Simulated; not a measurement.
# ThN (PbO type): a single-point run

Wanted: a converged single-point run for ThN (PbO type), and a check of what comes out. The structure is shown as the input types it.

Method: DFT PBE, scalar-relativistic, plane waves, PAW.

## Step 1: The structure to begin with

Symmetry: P4/nmm, No. 129, tetragonal system. The conventional cell has a = 4.162 Å, b = 4.162 Å, c = 5.958 Å, α = 90.00°, β = 90.00°, γ = 90.00°. Around Th (site symmetry 4mm) lie 4 N at 2.35 Å. Around N (site symmetry -4m2) lie 4 Th at 2.35 Å.

Structure file:

```
Th N
1.0
     4.16154    0.00000    0.00000
     0.00000    4.16154    0.00000
     0.00000    0.00000    5.95801
Th N
2 2
Direct
  0.50000 0.00000 0.18399
  0.00000 0.50000 0.81601
  0.00000 0.00000 0.00000
  0.50000 0.50000 0.00000
```

## Step 2: Running it

input.yaml

```yaml
crystal:
  lattice:
    - [4.1615358226, 0.0, 0.0]
    - [0.0, 4.1615358226, 0.0]
    - [0.0, 0.0, 5.9580050125]
  atoms:
    - { symbol: Th, position: [0.5, 0.0, 0.1839852971] }
    - { symbol: Th, position: [0.0, 0.5, 0.8160147029] }
    - { symbol: "N", position: [0.0, 0.0, 0.0] }
    - { symbol: "N", position: [0.5, 0.5, 0.0] }
basis:
  ecutwfc: 420
  ecutrho_ratio: 4
kpoints:
  mp_grid: { grid: [8, 8, 6] }
hamiltonian:
  xc: pbe
scf:
  occupations: { method: fixed }
  max_iter: 50
output:
  forces: true
  stress: true
```

The run is started by

```bash
$ dft run input.yaml --threads 2 --pin off --max-ram 3072MiB --backend cpu --events-out ev --progress --plain --runs-dir out
```

What it wrote, shortened:

```text
Warning: RAYON_NUM_THREADS=2 ignored (pool sized by the plan → 2); use --threads N
[...]
Pseudopotentials: kind: paw
Pseudopotential: Th, paw, valence charge 12, recommended cutoff 420 eV (normal), Th.paw
Pseudopotential: N, paw, valence charge 5, recommended cutoff 420 eV (normal), N.paw
Functional definition: PBE
[...]
Crystal: 4 atoms, lattice volume = 103.183 Å³
Basis set: ecut = 420 eV, 1979 PW (Γ), exchange–correlation on 60×60×80 points (8 copies of the dense FFT grid, shifted against one another)
Bands: 21, of which v1, the nominal top of the filled ones, is band 17 counted from 1 (16 counted from 0)
Symmetry: 16 space group operations
Space group: P4/nmm (ITA 129), of the structure as read, at distance tolerance 4.7e-5 Å
k-points: 60 of 384
[...]
SCF iter   1: F=—  HF=-27240.659661 eV  |F-HF|=—  |Δ(HF+E_count)|=         —  Δρ=5.33e-3  dr2=2.28e-2  ethr=1.77e-3  ⟨swp⟩=4.7  Hψ=5682  notcnv=0  defer=89
[...]
SCF iter   6: F=-27240.665883 eV  HF=-27240.665883 eV  |F-HF|=1.35e-8  |Δ(HF+E_count)|=   1.15e-6  Δρ=7.97e-6  dr2=9.27e-8  ethr=3.03e-10  ⟨swp⟩=10.8  Hψ=8465  notcnv=0
WARN: a fill by count may have filled part of one level: at k-index 16 the highest filled band, 9.897183 eV, and the lowest empty band, 9.897183 eV, stand 0.000e0 eV apart, within the solve's uncertainty, 3.212e-4 eV. If they are one level, whatever splits it, however little, can move the [...]
SCF converged after 6 iterations
Free energy (F): -27240.665883 eV
[...]
E sigma→0 (E₀):  -27240.665883 eV
Fermi energy:    10.853126 eV
[...]
--- Forces (eV/Å), atoms counted from 1 ---
  atom   1  Th     0.00000000     0.00000000     0.03265650
  atom   2  Th     0.00000000     0.00000000    -0.03265650
  atom   3  N      0.00000000     0.00000000    -0.00000000
  atom   4  N      0.00000000     0.00000000     0.00000000
[...]
--- Stress (GPa, compression-positive) ---
       -0.028013       0.000000       0.000000
        0.000000      -0.028013       0.000000
        0.000000       0.000000       0.302417
  P = ⅓ Tr σ = 0.0821 GPa (0.821 kbar)
--- Band table (eV; the first three rows and the last of 60) ---
  k-point 0: bands = ["-28.9811", "-28.8329", "-8.3649", "-7.3730", "-7.3730", "-6.6376", "-6.6376", "-6.6296", "-3.7794", "-2.2640", "5.3943", "6.2625", "6.6891", "6.6891", "7.7701", "7.7701", "8.7435", "11.6583", "11.7885", "12.2684", "12.6259"]
[...]
```

Run time: 5.2 s. Hardware: 2 threads of Arm Neoverse V1, shared host; peak memory 0.41 GiB.

## Step 3: Can this be trusted?

This run ends as converged, with warnings (band overlap at count, metallic iterate, unresolved pair at count). Its log warns: «a fill by count may have filled part of one level: at k-index 16 the highest filled band, 9.897183 eV, and the lowest empty band, 9.897183 eV, stand 0.000e0 eV apart ...»

Look at the input: scf.occupations.method is fixed; scf.occupations.width is missing. The danger in general: fixed occupations where they can't hold. The run converged, but that does not make its result sound.

The test: set scf.occupations.method to gaussian and scf.occupations.width to 0.05.

## Step 4: A check with that setting changed

Besides the cure, the input differs in: scf.max_iter, kpoints.band_path, scf.n_extra_bands, output requests.

input.yaml: that of step 2 with these lines changed.

```diff
@@ -15,2 +15,8 @@
   mp_grid: { grid: [8, 8, 6] }
+  band_path:
+    path:
+      - [[0.0, 0.0, 0.0], [0.0, 0.5, 0.0], [0.5, 0.5, 0.0], [0.0, 0.0, 0.0], [0.0, 0.0, 0.5], [0.0, 0.5, 0.5], [0.5, 0.5, 0.5], [0.0, 0.0, 0.5]]
+      - [[0.0, 0.5, 0.0], [0.0, 0.5, 0.5]]
+      - [[0.5, 0.5, 0.0], [0.5, 0.5, 0.5]]
+    npoints: 14
 hamiltonian:
@@ -18,4 +24,4 @@
 scf:
-  occupations: { method: fixed }
-  max_iter: 50
+  occupations: { method: gaussian, width: 0.05 }
+  n_extra_bands: 17
 output:
@@ -23 +29,10 @@
   stress: true
+  eigenvalues: true
+  populations: true
+  hubbard: { sites: [{ species: Th, l: f }] }
+  dos: { projected: true, de: 0.02, nscf_kmesh: { grid: [12, 12, 9] } }
+  bader: true
+  write_density: true
+  write_potential: true
+  elf: true
+  volumetric_format: npy
```

The run is started by

```bash
$ dft run input.yaml --threads 2 --pin off --max-ram 3072MiB --backend cpu --events-out ev --progress --plain --runs-dir out
```

From the output:

```text
[...]
Basis set: ecut = 420 eV, 1979 PW (Γ), exchange–correlation on 60×60×80 points (8 copies of the dense FFT grid, shifted against one another)
[...]
k-points: 60 of 384
[...]
SCF iter   1: F=—  HF=-27240.754999 eV  |F-HF|=—  |Δ(HF+E_count)|=         —  Δρ=5.33e-3  dr2=2.45e-2  ethr=1.77e-3  ⟨swp⟩=4.4  Hψ=7685  notcnv=0  defer=98
preconditioner: auto → Kerker (q_TF=auto, 2.267 Å⁻¹)  [metal: Δε(μ)=0.029 eV  Ē_g=12.836 eV  σ=0.050 eV  W_gap=0.32  n_scr=20 (ndim 8)  ℏωp=20.0 eV  f_vac=0.000  D(μ)=3.91/eV (n_scr^D=36)]
SCF iter   2: F=—  HF=-27240.756413 eV  |F-HF|=—  |Δ(HF+E_count)|=   1.41e-3  Δρ=2.69e-3  dr2=4.89e-3  ethr=7.20e-5  ⟨swp⟩=2.2  Hψ=3214  notcnv=0  defer=367
[...]
SCF iter   7: F=—  HF=-27240.759772 eV  |F-HF|=—  |Δ(HF+E_count)|=   6.15e-8  Δρ=7.34e-6  dr2=1.36e-7  ethr=4.14e-9  ⟨swp⟩=2.7  Hψ=2122  notcnv=0  defer=378
SCF iter   8: F=-27240.759772 eV  HF=-27240.759772 eV  |F-HF|=1.43e-9  |Δ(HF+E_count)|=   2.62e-8  Δρ=1.50e-6  dr2=2.25e-9  ethr=2.94e-10  ⟨swp⟩=14.7  Hψ=13596  notcnv=0
[...]
SCF converged after 8 iterations
Free energy (F): -27240.759772 eV
[...]
E sigma→0 (E₀):  -27240.757244 eV
[...]
Fermi energy:    10.490998 eV
[...]
  P = ⅓ Tr σ = -0.0017 GPa (-0.017 kbar)
[...]
```

It took 41 s on 2 threads of Arm Neoverse V1, shared host; peak memory 0.55 GiB.

Density in the ac plane at y = 0.000 (fractional), which holds Th and N.

Ten even steps from ' ' (0.03 e/Å³) to '@' (3.55 e/Å³):
```
@@##==..                  ..==##
==--::..                  ..::--
....                          ..
                                
                                
                                
                                
                                
                                
                                
                                
                                
            ..::::::..          
          ::--======--::        
        ..--==--::--==--..      
        ::----::..::----::      
........::----::::::----::......
==--::....--==========--....::--
@@##==::....::--==--::....::==##
@@@@**::..  ..........  ..::**@@
```
Columns run along a and rows up along c, over one cell in 16 and 20 even steps from the bottom left corner. Atoms in the plane (fractional): Th at (0.50, 0.18), N at (0.00, 0.00).

ELF in the same plane.

Ten even steps from '0' (0.01) to '9' (0.87):
```
4699621222126996
9998620000026899
8876420000024678
5543210000012345
2211111111111112
1111112232211111
1112234454432211
3344555555555443
6666554333455666
7665421111124566
6543211111112345
3221123333321122
1101357888753101
1001589999985100
2112698424896211
5422785000587224
8753686101686357
9984478767874489
4797458999854797
0388524787425883
```
Columns run along a and rows up along c, over one cell in 16 and 20 even steps from the bottom left corner. Atoms in the plane (fractional): Th at (0.50, 0.18), N at (0.00, 0.00).

Both are smooth PAW fields of the valence electrons: close to the nuclei they are not physical.

Maxima of ELF outside the ion cores: 0.83 in the shell around N, 0.7 Å from N; 0.62 between the atoms, 2.8 Å from Th.

```
       run     ending         energy change  pressure (GPa)  gap (eV)  force (eV/Å)  cycles               time
 first try  converged  +22.8 meV/atom (σ→0)             0.1      0.00          0.03       6              5.2 s
second try  converged                     0             0.0      0.00          0.00       8  41 s (other work)
```

## Step 5: Outcome

```
                           quantity                                    value
                          first try                  converged, 6 SCF cycles
                 fault in the input  fixed occupations where they can't hold
                         second try                  converged, 8 SCF cycles
energy (zero set by the potentials)                           -27240.7598 eV
                           pressure                                 0.00 GPa
                    gap on the mesh                none (metal on this mesh)
                      largest force                               0.000 eV/Å
```

In words: Both runs converge, but the first lies +22.8 meV/atom from the second; on mending, the largest force goes from 0.03 to 0.00 eV/Å. Only the second answers the question as it was meant.
